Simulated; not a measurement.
Level of theory: DFT PBE, scalar-relativistic, plane waves, PAW. Cutoff 420 eV, Γ-centred meshes of about 0.25 Å⁻¹ or finer for metals and 0.3 Å⁻¹ for insulators (2π included), Gaussian smearing. Collinear spin where magnetic atoms keep a moment.

Relaxed structures of Be3NiS4, with energies over the first row. Coordination counts S atoms around Be and Ni (those within 1.25 times the shortest such distance or 1.15 times the sum of covalent radii).

| # | form | sites | V (Å³/atom) | coordination | ΔE (meV/atom) | moments |
| --- | --- | --- | --- | --- | --- | --- |
| 1 | P-43m | Be 3c; Ni 1a; S 4e | 15.2 | Be 4, Ni 4 | 0 | ferromagnetic moments up to 1.2 μB |
| 2 | Pm-3m | Be 3c; Ni 1a; S 1b, 3d | 12.6 | Be 6, Ni 6 | 335 | no moments |

A further structure, relaxed alike (ferromagnetic moments up to 0.9 μB):

```cif
data_structure
_symmetry_space_group_name_H-M 'P-43m'
_symmetry_Int_Tables_number 215
_cell_length_a 4.9744
_cell_length_b 4.9744
_cell_length_c 4.9744
_cell_angle_alpha 90.000
_cell_angle_beta 90.000
_cell_angle_gamma 90.000
_cell_volume 123.09
loop_
_atom_site_label
_atom_site_type_symbol
_atom_site_symmetry_multiplicity
_atom_site_Wyckoff_symbol
_atom_site_fract_x
_atom_site_fract_y
_atom_site_fract_z
_atom_site_occupancy
Be1 Be 3 d 0.50000 0.00000 0.00000 1
Ni1 Ni 1 a 0.00000 0.00000 0.00000 1
S1 S 4 e 0.25702 0.25702 0.25702 1
```

Task: Place it among the others.

Result: It falls between rows 1 and 2, 167 meV/atom above row 1, with space group P-43m (No. 215) and 15.4 Å³/atom. Counting S atoms around Be and Ni, this cell and row 1 both have Be 4, Ni 4. Be is surrounded by 4 S at 2.17 Å and 2 Ni at 2.49 Å; Ni has 4 S at 2.21 Å and 6 Be at 2.49 Å; around S lie 3 Be at 2.17 Å and 1 Ni at 2.21 Å.

No Hubbard U is applied to the 3d shell of Ni. Another magnetic order may lie lower. Trial moments fell under 0.15 μB along the way in Pm-3m; another start might hold them. With atoms moved at random, row 1 came back. Row 2 and the further cell had no clear such test and can be saddle points.

Wall time of the runs, where recorded: PBE cell relaxation (4 runs, 8 atoms), 5.8 to 46 s each on one thread; PBE phonon run, 4 min on 3 threads. They ran on Intel Xeon 6975P-C (Granite Rapids). Launch command of the longest: `dft run input.yaml --threads 3 --pin off --max-ram 7680MiB --backend cpu --events-out ev --progress --plain --runs-dir out`. Each time covers all that its run computed. The hosts were shared, and the program was a development build.
